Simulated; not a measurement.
LuAs3, a known structure type with other elements, at an estimated volume

```yaml
crystal:
  lattice:
    - [4.43473, 0.00990, -0.01394]
    - [0.00990, 4.40968, -0.00601]
    - [-0.01394, -0.00601, 4.42528]
  atoms:
    - { symbol: Lu, position: [0.00844, 0.98037, 0.97241] }
    - { symbol: As, position: [0.00429, 0.49171, 0.49714] }
    - { symbol: As, position: [0.51665, 0.03673, 0.52251] }
    - { symbol: As, position: [0.50252, 0.50743, 0.98033] }
```

Level: r2SCAN, no spin polarisation; 500 eV; 4×4×4 Γ-centred mesh; fermi-dirac occupations (width 0.1 eV); the program, fixed geometry.

- Charges: Bader charges in e: Lu +1.77, As -0.59. In the mean Lu gives up most and As takes most.
- Forces: The largest is on As3: 0.45 eV/Å, components (-0.13, -0.13, -0.41). It makes 147° with the line to a nearest neighbour, As4 at 2.90 Å, pointing away from it.
- Contacts: As–As at 2.90 Å: least valence density 0.25 e/Å³ and ELF 0.41 there. Lu–As at 2.95 Å: least valence density 0.21 e/Å³ and ELF 0.22 there. Both are smooth PAW fields, read partly inside the augmentation spheres.
- Stress: The pressure is -5.5 GPa (compression positive), so with the atoms held at these fractions the cell would first shrink. The principal stresses -6.0, -5.4, -5.0 GPa differ, so its shape would change too.
- Electronic structure: It is a metal, with about 2 states/eV a cell as the mean within 0.25 eV of the Fermi level, mostly As p (71 %) and Lu d (15 %).

Origin: a known structure type with other elements, at an estimated volume, so it need not be a known compound. Caveats: the k mesh is coarse if the cell is a metal.

The run behind this (4 atoms in its input) took 41 s (wall time) on one thread (processor not recorded). The program was a development build.
